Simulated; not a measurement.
**Single run: NiO**

The input file (plane waves):

```yaml
crystal:
  lattice:
    - [2.06286934, 2.06286934, 0.0]
    - [-2.06286934, 2.06286934, 0.0]
    - [0.0, 0.0, 4.12573868]
  atoms:
    - { symbol: Ni, position: [0.0, 0.0, 0.0], spin: 1.7 }
    - { symbol: Ni, position: [0.5, 0.5, 0.5], spin: 1.7 }
    - { symbol: O, position: [0.0, 0.0, 0.5], spin: 0.3 }
    - { symbol: O, position: [0.5, 0.5, 0.0], spin: 0.3 }
kpoints:
  mp_grid: { grid: [6, 6, 4], shift: [0, 0, 0] }
magnetization:
  spin_polarized: true
scf:
  occupations: { method: fermi_dirac, width: 0.0298 }
  mixing: { algorithm: anderson, beta: 0.001, ndim: 1 }
  max_iter: 80
hamiltonian:
  pseudopotentials: { kind: paw }
  xc: r2scan
basis:
  ecutwfc: 500
output:
  forces: true
  stress: true
  eigenvalues: true
```

Run with:

```bash
dft run input.yaml --threads 1 --pin off --max-ram 2560MiB --backend cpu --events-out ev --progress --plain --runs-dir out
```

Origin of the cell: a known structure type with other elements, at an estimated volume, so it need not be a known compound.

Output (shortened):

```
SCF iter   1: F=—  HF=-12821.447109 eV  Δρ=1.77e-1  dr2=1.73e1  dr2_τ=4.17e-2  dr2_m=7.86e-1  M=2.897 μB ∫|m|=2.899 μB
SCF iter   2: F=—  HF=-12821.580021 eV  Δρ=1.77e-1  dr2=1.71e1  dr2_τ=6.19e-2  dr2_m=7.88e-1  M=2.902 μB ∫|m|=2.903 μB  defer=144
SCF iter   3: F=—  HF=-12821.585250 eV  Δρ=1.76e-1  dr2=1.70e1  dr2_τ=6.36e-2  dr2_m=7.82e-1  M=2.903 μB ∫|m|=2.904 μB  defer=144
SCF iter   4: F=—  HF=-12821.586754 eV  Δρ=1.76e-1  dr2=1.69e1  dr2_τ=6.34e-2  dr2_m=7.74e-1  M=2.904 μB ∫|m|=2.905 μB  defer=144
[… 36 lines left out …]
SCF iter  41: F=—  HF=-12826.823161 eV  Δρ=1.47e-4  dr2=9.51e-6  dr2_τ=1.01e-7  dr2_m=9.32e-7  M=4.000 μB ∫|m|=4.032 μB
SCF iter  42: F=—  HF=-12826.823157 eV  Δρ=3.34e-5  dr2=5.05e-7  dr2_τ=1.06e-8  dr2_m=8.12e-8  M=4.000 μB ∫|m|=4.032 μB
SCF iter  43: F=-12826.823157 eV  HF=-12826.823157 eV  Δρ=2.75e-6  dr2=3.31e-10  dr2_τ=1.44e-10  dr2_m=2.25e-9  M=4.000 μB ∫|m|=4.032 μB
SCF iter  44: F=-12826.823157 eV  HF=-12826.823157 eV  Δρ=2.75e-6  dr2=3.31e-10  dr2_τ=1.45e-10  dr2_m=2.25e-9  M=4.000 μB ∫|m|=4.032 μB
SCF 1 converged in 44 iterations: F = -12826.823157 eV  dr2 = 3.31e-10
SCF converged after 44 iterations
Magnetization: 4.0000 μB (26.0000 up, 22.0000 down)
Absolute magnetization: 4.0282 μB (∫|ρ↑−ρ↓|, with the PAW one-centre terms)
Spin contamination: 0.0050 ħ² per cell (⟨S²⟩ above its minimum at these occupations)
Per-site moments (μB) at R_I (Å): [(1.661875, 0.850934), (1.661875, 0.850934), (0.289180, 0.850934), (0.289180, 0.850934)]
Free energy (F): -12826.823157 eV
[… 22 lines left out …]
--- Forces (eV/Å), atoms counted from 1 ---
  atom   1  Ni    -0.000000    -0.000000     0.000000
  atom   2  Ni    -0.000000    -0.000000     0.000000
  atom   3  O      0.000000    -0.000000     0.000000
  atom   4  O      0.000000    -0.000000     0.000000
  max |Σ_I F_I| component: 0.0 eV/Å
--- Stress (GPa, compression-positive) ---
       10.840389      -0.000000       0.000000
       -0.000000      10.840389       0.000000
        0.000000       0.000000      10.808480
  P = ⅓ Tr σ = 10.8298 GPa (108.298 kbar)
```

Task: Why shouldn't this run be trusted?

Result: It holds mixing far too weak: `scf.mixing` typed as { algorithm: anderson, beta: 0.001, ndim: 1 }. The run converged. It reached the result of a sound input all the same, in 44 SCF iterations against 17.

Time: 87 s on 1 thread of Arm Neoverse V1, with other jobs on the host, peak memory 0.54 GiB, from the program's own first density.
